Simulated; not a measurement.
## Relaxation: NiF

The command:

```bash
dft run input.yaml --threads 2 --pin off --max-ram 4096MiB --backend cpu --events-out ev --progress --plain --runs-dir out
```

Input:

```yaml
crystal:
  lattice:
    - [0.0, 2.06059553, 2.06059553]
    - [4.12119106, 0.0, 4.12119106]
    - [2.06059553, 2.06059553, 0.0]
  atoms:
    - { symbol: Ni, position: [0.0, 0.0, 0.0] }
    - { symbol: Ni, position: [0.0, 0.5, 0.0] }
    - { symbol: F, position: [0.25, 0.125, 0.25] }
    - { symbol: F, position: [0.25, 0.625, 0.25] }
  symmetry: { detect: false, time_reversal: true }
kpoints:
  mp_grid: { grid: [8, 4, 8], shift: [0, 0, 0] }
magnetization:
  spin_polarized: true
scf:
  occupations: { method: gaussian, width: 0.0189 }
  lower_state_search: "off"
hamiltonian:
  pseudopotentials: { kind: paw }
  xc: r2scan
basis:
  ecutwfc: 500
  fft_grid_basis: typed
relax:
  max_steps: 60
  f_tol: 0.03
output:
  forces: true
  stress: true
  eigenvalues: true
  bader: true
  populations: true
  elf: true
  write_potential: true
  volumetric_format: npy
  dos:
    e_range: [-12, 8]
    de: 0.05
    projected: { site_lists: { F: [F], Ni: [Ni] } }
checkpoint:
  read: saved_state
```

Origin of the cell: a known structure type with other elements, at an estimated volume, so it need not be a known compound.

The saved state is a converged single point of the same cell, with its larger moments on Ni1 up, Ni2 up.

The program first moved the atoms by about 0.01 Å at random, to leave a saddle point that the symmetry would hold.

Steps:

```
step  ΔF (meV/atom)  max force component (eV/Å)  SCF iterations  step was
   1            0.0                       0.869              16  accepted
   2           -6.8                       0.682              10  accepted
   3          -64.4                       2.290              15  accepted
   4         -158.8                       2.562              15  accepted
   5         -337.6                       1.906              16  accepted
   6         -558.5                       2.667              19  accepted
   7         -919.7                       1.070              15  accepted
   8         -972.3                       0.502              17  accepted
   9         -974.8                       0.280              11  accepted
  10         -976.8                       0.121               9  accepted
  11         -976.9                       0.093               8  accepted
  12         -976.8                       0.119              10  rejected
  13         -977.1                       0.013              12  accepted
```

Step 1, with forces in eV/Å:

```xyz
4
Lattice="0.000 2.061 2.061 4.121 0.000 4.121 2.061 2.061 0.000" Properties=species:S:1:pos:R:3:forces:R:3 pbc="T T T" step=1
Ni    0.001   -0.010   -0.002   -0.307    0.481   -0.114
Ni    2.062    0.009    2.065    0.052   -0.073    0.110
F     1.026    1.039    1.034    0.626   -0.869    0.411
F     3.092    1.037    3.098   -0.371    0.461   -0.407
```

Step 2, with forces in eV/Å:

```xyz
4
Lattice="0.000 2.061 2.061 4.121 0.000 4.121 2.061 2.061 0.000" Properties=species:S:1:pos:R:3:forces:R:3 pbc="T T T" step=2
Ni   -0.004   -0.007   -0.006   -0.345    0.447   -0.211
Ni    2.066    0.008    2.069    0.202   -0.200    0.255
F     1.033    1.027    1.039    0.477   -0.682    0.314
F     3.087    1.046    3.094   -0.334    0.436   -0.358
```

Step 3, with forces in eV/Å:

```xyz
4
Lattice="0.000 2.061 2.061 4.121 0.000 4.121 2.061 2.061 0.000" Properties=species:S:1:pos:R:3:forces:R:3 pbc="T T T" step=3
Ni   -0.094    0.047   -0.096    0.314   -0.935    0.170
Ni    2.136   -0.014    2.159    2.290   -1.563    2.216
F     1.122    0.865    1.098   -1.633    1.553   -1.666
F     3.017    1.177    3.034   -0.971    0.946   -0.720
```

Step 4, with forces in eV/Å:

```xyz
4
Lattice="0.000 2.061 2.061 4.121 0.000 4.121 2.061 2.061 0.000" Properties=species:S:1:pos:R:3:forces:R:3 pbc="T T T" step=4
Ni   -0.152    0.059   -0.157    0.701   -1.445    0.630
Ni    2.211   -0.038    2.250    2.562   -1.629    2.293
F     1.155    0.771    1.105   -1.684    1.592   -1.718
F     2.967    1.282    2.996   -1.579    1.481   -1.205
```

Step 5, with forces in eV/Å:

```xyz
4
Lattice="0.000 2.061 2.061 4.121 0.000 4.121 2.061 2.061 0.000" Properties=species:S:1:pos:R:3:forces:R:3 pbc="T T T" step=5
Ni   -0.200    0.040   -0.207    1.246   -1.387    1.416
Ni    2.310   -0.067    2.366    1.862   -1.906    1.409
F     1.168    0.685    1.087   -1.238    1.566   -1.012
F     2.904    1.416    2.949   -1.871    1.728   -1.814
```

Step 6, with forces in eV/Å:

```xyz
4
Lattice="0.000 2.061 2.061 4.121 0.000 4.121 2.061 2.061 0.000" Properties=species:S:1:pos:R:3:forces:R:3 pbc="T T T" step=6
Ni   -0.211   -0.020   -0.214    2.565   -0.927    2.084
Ni    2.428   -0.118    2.491    0.247   -2.667   -0.201
F     1.151    0.642    1.047   -1.760    2.202   -0.362
F     2.814    1.571    2.871   -1.050    1.390   -1.517
```

Step 7, with forces in eV/Å:

```xyz
4
Lattice="0.000 2.061 2.061 4.121 0.000 4.121 2.061 2.061 0.000" Properties=species:S:1:pos:R:3:forces:R:3 pbc="T T T" step=7
Ni   -0.093   -0.053   -0.112    0.258    0.575   -0.071
Ni    2.490   -0.294    2.506    0.412   -1.070    0.539
F     1.095    0.816    1.083   -0.095    0.990    0.199
F     2.689    1.605    2.719   -0.575   -0.494   -0.668
```

Step 8, with forces in eV/Å:

```xyz
4
Lattice="0.000 2.061 2.061 4.121 0.000 4.121 2.061 2.061 0.000" Properties=species:S:1:pos:R:3:forces:R:3 pbc="T T T" step=8
Ni   -0.051    0.061   -0.080    0.222   -0.285   -0.126
Ni    2.500   -0.429    2.511   -0.502    0.376   -0.219
F     1.125    0.936    1.120    0.049    0.010    0.059
F     2.607    1.506    2.643    0.231   -0.101    0.287
```

Step 9, with forces in eV/Å:

```xyz
4
Lattice="0.000 2.061 2.061 4.121 0.000 4.121 2.061 2.061 0.000" Properties=species:S:1:pos:R:3:forces:R:3 pbc="T T T" step=9
Ni   -0.029    0.029   -0.124   -0.187    0.248    0.280
Ni    2.462   -0.398    2.522    0.155   -0.167   -0.024
F     1.139    0.926    1.115    0.049   -0.095   -0.162
F     2.609    1.517    2.682   -0.015    0.012   -0.092
```

Step 10, with forces in eV/Å:

```xyz
4
Lattice="0.000 2.061 2.061 4.121 0.000 4.121 2.061 2.061 0.000" Properties=species:S:1:pos:R:3:forces:R:3 pbc="T T T" step=10
Ni   -0.042    0.050   -0.100    0.074   -0.121    0.022
Ni    2.471   -0.409    2.512    0.019   -0.008   -0.009
F     1.137    0.928    1.115   -0.029    0.033    0.056
F     2.615    1.505    2.669   -0.064    0.095   -0.067
```

Step 11, with forces in eV/Å:

```xyz
4
Lattice="0.000 2.061 2.061 4.121 0.000 4.121 2.061 2.061 0.000" Properties=species:S:1:pos:R:3:forces:R:3 pbc="T T T" step=11
Ni   -0.041    0.041   -0.095    0.003    0.030   -0.027
Ni    2.477   -0.409    2.512   -0.084    0.041   -0.065
F     1.135    0.927    1.118   -0.010    0.015    0.000
F     2.610    1.516    2.660    0.092   -0.087    0.093
```

Step 13, with forces in eV/Å:

```xyz
4
Lattice="0.000 2.061 2.061 4.121 0.000 4.121 2.061 2.061 0.000" Properties=species:S:1:pos:R:3:forces:R:3 pbc="T T T" step=13
Ni   -0.040    0.044   -0.098   -0.005   -0.006   -0.001
Ni    2.473   -0.409    2.510   -0.006    0.001   -0.003
F     1.135    0.928    1.117    0.013    0.004    0.006
F     2.613    1.512    2.665   -0.002    0.001   -0.002
```

```yaml
Free_energy_lowered_by: 977.1 meV/atom
Final_pressure: 45.75 GPa
Relaxation_steps_listed: 13
Site_moments_at_the_end_small_spheres_which_read_low: Ni1 +1.1, Ni2 +1.2 μB
Total_moment: 2.38 μB
```

Caveats: the SCF threshold is looser than advised for a stress; the k mesh is coarse if the cell is a metal; the magnetic state was chosen at the start cell and may not be the lowest after relaxing; the program displaced the start to leave a saddle point.

Time: 510 s of wall time on 2 CPU thread(s) of a shared host, from a saved density.
